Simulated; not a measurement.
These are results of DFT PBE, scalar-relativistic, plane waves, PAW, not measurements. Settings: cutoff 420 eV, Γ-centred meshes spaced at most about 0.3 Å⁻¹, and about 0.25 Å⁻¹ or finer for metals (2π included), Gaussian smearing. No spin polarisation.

Each guess is relaxed in cell and atoms at zero pressure, on a coarse mesh first where it starts far from rest and then on a converged one. The steps can't lower the symmetry of the start, but it can rise. Energies are static (0 K, no zero-point motion).

Two unrelaxed guesses for La₂SbAs₃:

A.

```xyz
6
Lattice="4.9097 0.0000 0.0000 -2.4548 4.2519 0.0000 0.0000 0.0000 8.8785" Properties=species:S:1:pos:R:3 pbc="T T T"
La    0.0000    2.8346    4.4392
La    2.4549    1.4173    4.4392
Sb    0.0000    0.0000    4.4392
As    0.0000    0.0000    2.5154
As    0.0000    0.0000    6.3631
As    0.0000    0.0000    0.0000
```

B.

```xyz
6
Lattice="3.7233 0.0000 0.0000 0.0000 3.7233 0.0000 0.0000 0.0000 11.2726" Properties=species:S:1:pos:R:3 pbc="T T T"
La    1.8616    1.8616    3.6616
La    1.8616    1.8616    7.6111
Sb    1.8616    1.8616    0.0000
As    0.0000    0.0000    9.4585
As    0.0000    0.0000    1.8141
As    0.0000    0.0000    5.6363
```

Task: Where do they end, and which end is lower?

Result: B ends lower, by 1.19 eV/atom. A: P6/mmm at 30.9 Å³/atom → P6/mmm at 46.9 Å³/atom; B: P4/mmm at 26.0 Å³/atom → P4/mmm at 25.4 Å³/atom. The shortest distance is 2.32 Å (As–As) in the end of A and 3.09 Å (La–Sb) in the end of B. The end of A holds As–As units of three or more atoms (shortest 2.32 Å); in the end of B the shortest As–As distance is 3.12 Å. End of A. Conventional cell: a = 5.632 Å, c = 10.236 Å. La is surrounded by 3 Sb at 3.25 Å and 3 La at 3.25 Å; Sb has 2 As at 2.80 Å and 6 La at 3.25 Å; As on a site of symmetry 6mm has 1 As at 2.32 Å and 1 Sb at 2.80 Å; 1 more site not described. End of B. Conventional cell: a = 3.970 Å, c = 9.679 Å. La has 1 Sb at 3.09 Å, 8 As at 3.13–3.31 Å, 1 La at 3.49 Å and 4 La at 3.97 Å; Sb is surrounded by 2 La at 3.09 Å, 8 As at 3.29 Å and 4 Sb at 3.97 Å; around As on a site of symmetry 4mm lie 1 As at 3.12 Å, 4 La at 3.13 Å, 4 Sb at 3.29 Å, 1 As at 3.43 Å and 4 As at 3.97 Å; 1 more site not described.

Ends held by symmetry can be saddle points. Neither end is the lowest form computed: that has space group P-6m2 (No. 187) and lies 27 meV/atom below the better end. Spin–orbit coupling, which can matter for Sb, is left out. Some candidate types were left out of the draw beforehand, so a known form may be missing.
